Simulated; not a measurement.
This input for zincblende-structured PdTe was spoiled on purpose:

```yaml
crystal:
  lattice:
    - [0.0, 2.9985253962, 2.9985253962]
    - [2.9985253962, 0.0, 2.9985253962]
    - [2.9985253962, 2.9985253962, 0.0]
  atoms:
    - { symbol: Pd, position: [0.0, 0.0, 0.0], spin: 2.0 }
    - { symbol: Te, position: [0.25, 0.25, 0.25] }
basis:
  ecutwfc: "20 eV"
  ecutrho_ratio: 4
kpoints:
  mp_grid: { grid: [10, 10, 10] }
hamiltonian:
  xc: r2scan
scf:
  occupations: { method: gaussian, width: 0.05 }
  max_iter: 75
output:
  forces: true
  stress: true
magnetization:
  spin_polarized: true
```

Launched as:
```sh
dft run input.yaml --threads 2 --pin off --max-ram 2662MiB --backend cpu --events-out ev --progress --plain --runs-dir out
```

Task: What is wrong with it?

Result: A cutoff far too low. Against the sound input: basis.ecutwfc: 500 → "20 eV" (the cap on iterations is only a precaution).

What the program printed:

```
Error: inconsistent input (basis.ecutwfc, kpoints): the smallest per-k basis holds n_pw = 6 plane waves (k-point 30, counted from 0 among those solved) but the deck needs at least 18 band(s) per channel, and no run solves more bands than the smallest per-k basis has plane waves; raise basis.ecutwfc until the smallest per-k basis, which caps the automatic band count, holds at least 18 plane waves
```

The input was refused before any iteration. Run time: 0.12 s on 2 threads of Arm Neoverse V2, on a shared host, peak memory 0.086 GiB. The run before the change (r²SCAN, 500 eV, 10×10×10 mesh) gave:

| run | P (GPa) | gap on the mesh (eV) | cell moment (μB) | largest force component (eV/Å) |
| --- | --- | --- | --- | --- |
| sound | 0.0 | metal | 0.00 | 0.000 |

The two runs also differ in their start: the sound one had the moments 0.05, 0.00 μB typed, and went on from the state of an earlier run.

This is a trial structure; measured cells of the compound in the Crystallography Open Database are in space group P63/mmc.
